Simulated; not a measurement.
All numbers below come from an electronic-structure code, DFT PBE, scalar-relativistic, plane waves, PAW. Settings: cutoff 420 eV, Γ-centred meshes spaced at most about 0.3 Å⁻¹, and about 0.25 Å⁻¹ or finer for metals (2π included), Gaussian smearing. No spin polarisation.

All energies are static (0 K, no zero-point motion).

Question: Which of these relaxed structures of Sb2TeO4 is the lowest in energy?
A.

```
CELL_PARAMETERS angstrom
3.37455 0.00000 0.00000
-1.68727 2.92244 0.00000
0.00000 0.00000 15.95134
ATOMIC_POSITIONS crystal
Sb 0.33333 0.66667 0.30843
Sb 0.66667 0.33333 0.69157
Te 0.00000 0.00000 0.00000
O 0.00000 0.00000 0.37001
O 0.66667 0.33333 0.24741
O 0.00000 0.00000 0.62999
O 0.33333 0.66667 0.75259
```

B.

```
CELL_PARAMETERS angstrom
5.54259 -2.73462 0.00000
5.54259 2.73462 0.00000
-1.39536 0.00000 4.40322
ATOMIC_POSITIONS crystal
Sb 0.67982 0.67982 0.59779
Sb 0.32018 0.32018 0.40221
Te 0.00000 0.00000 0.00000
O 0.59173 0.07995 0.75334
O 0.07995 0.59173 0.75334
O 0.40827 0.92005 0.24666
O 0.92005 0.40827 0.24666
```

C.

```
CELL_PARAMETERS angstrom
3.32114 1.91746 3.90471
-3.32114 1.91746 3.90471
0.00000 -3.83492 3.90471
ATOMIC_POSITIONS crystal
Sb 0.66709 0.66709 0.66709
Sb 0.33291 0.33291 0.33291
Te 0.00000 0.00000 0.00000
O 0.50000 0.50000 0.50000
O 0.33467 0.66533 0.00000
O 0.00000 0.33467 0.66533
O 0.66533 0.00000 0.33467
```

D.

```
CELL_PARAMETERS angstrom
4.61293 -1.97031 0.00000
4.61293 1.97031 0.00000
-2.70963 0.00000 7.44519
ATOMIC_POSITIONS crystal
Sb 0.78831 0.78831 0.34247
Sb 0.21169 0.21169 0.65753
Te 0.00000 0.00000 0.00000
O 0.76403 0.76403 0.59694
O 0.23597 0.23597 0.40305
O 0.56816 0.56816 0.17689
O 0.43184 0.43184 0.82310
```

Answer: B. The next of these, D, lies 12 meV/atom higher. Forms: B C2/m; D C2/m; C R32; A P-3m1. Counting O atoms around Sb and Te (those within 1.25 times the shortest such distance or 1.15 times the sum of covalent radii, 1.27 where that leaves under three; a plus sign parts nearer from farther groups; the shortest distance is added where it exceeds 1.18 times the sum of covalent radii): B has Sb 4, Te 4; D has Sb 4, Te 4; C has Sb 1+3, Te 3; A has Sb 6, Te 6 from 4.4 Å. All come from invented guesses.

For metals, differences of a few meV/atom aren't resolved. Weakly bound directions are ill-defined at this level, which has no dispersion term (C2/m at 19.1 Å³/atom, C2/m at 19.3 Å³/atom, P-3m1), and this can change margins and order among such cells. These runs have no spin–orbit coupling, which can matter for Sb and Te. Cells relaxed within their symmetry can be saddle points. Some candidate types were left out of the draw beforehand, so a known form may be missing.
